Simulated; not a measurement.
**How well defined is a computed U? EuZn by linear response**

```xyz
2
Lattice="3.8080 0.0000 0.0000 0.0000 3.8080 0.0000 0.0000 0.0000 3.8080" Properties=species:S:1:pos:R:3 pbc="T T T"
Eu    0.0000    0.0000    0.0000
Zn    1.9040    1.9040    1.9040
```

Plane waves and PAW, scalar-relativistic (no spin–orbit coupling), 6×6×6 k-mesh, space group Pm-3m; spin: collinear, parallel start. U acts on the Eu 4f shell and is computed by perturbation theory on the q mesh given, once.

Question: Which U does each protocol give?

Answer: 
```
functional      mode  start  q mesh                          projectors  cutoff (eV)       U (eV)  occupation in the last response cycle                    gap with U  largest moment with U (μB)
       PBE  one shot  U = 0   2×2×2  all electron orthogonalised atomic          420  Eu 4f: 6.81                                   6.84  zero (metallic on this mesh)                        6.92
       PBE  one shot  U = 0   1×1×1  all electron orthogonalised atomic          420  Eu 4f: 5.79                                   6.84  zero (metallic on this mesh)                        6.91
       PBE  one shot  U = 0   2×2×2                 all electron atomic          420  Eu 4f: 6.94                                   6.88  zero (metallic on this mesh)                        6.91
```

U is the difference of the inverse responses of the shell's occupation to a shift of its level, χ0⁻¹ − χ⁻¹. For the run that gives 6.81 eV: 1/(-0.4802) − 1/(-0.1123) = -2.08 + 8.90 = 6.82 eV (rounding, and the run's inverting the responses of all sites together, shift the last digit). χ0 is the response at fixed potentials; the self-consistent χ is smaller in size, because the electrons' repulsion opposes the change. With all else alike, changing the q mesh from 2×2×2 to 1×1×1 moves U by -1.02 eV; changing the projectors from all electron orthogonalised atomic to all electron atomic moves U by +0.13 eV. The values for Eu 4f spread over 1.1 eV, so a U holds for its own projectors and protocol alone. Of 5 runs of this kind 2 are left out: 2 are in doubt (a U out of range, a response too weak to invert, a state that may not be the lowest or a known fault).

Caveats: U still moves with the q mesh, and no finer one shows it settled; filled bands differ between k-points; near a full or half-full shell U depends strongly on the state from which it is measured; only parallel moments were run, and the real order may differ; the cell was built on a prototype listed for this compound, which may not be its ambient form.

Run times: 3 timed runs behind this (inputs of 2 atoms) needed 9.4 to 22 s of wall time each, on 4 threads of Arm Neoverse V1. Launch command: `dft run input.yaml --threads 4 --pin off --max-ram 6144MiB --backend cpu --events-out ev --progress --plain --runs-dir out`. The hosts were shared with other jobs. The program was a development build.
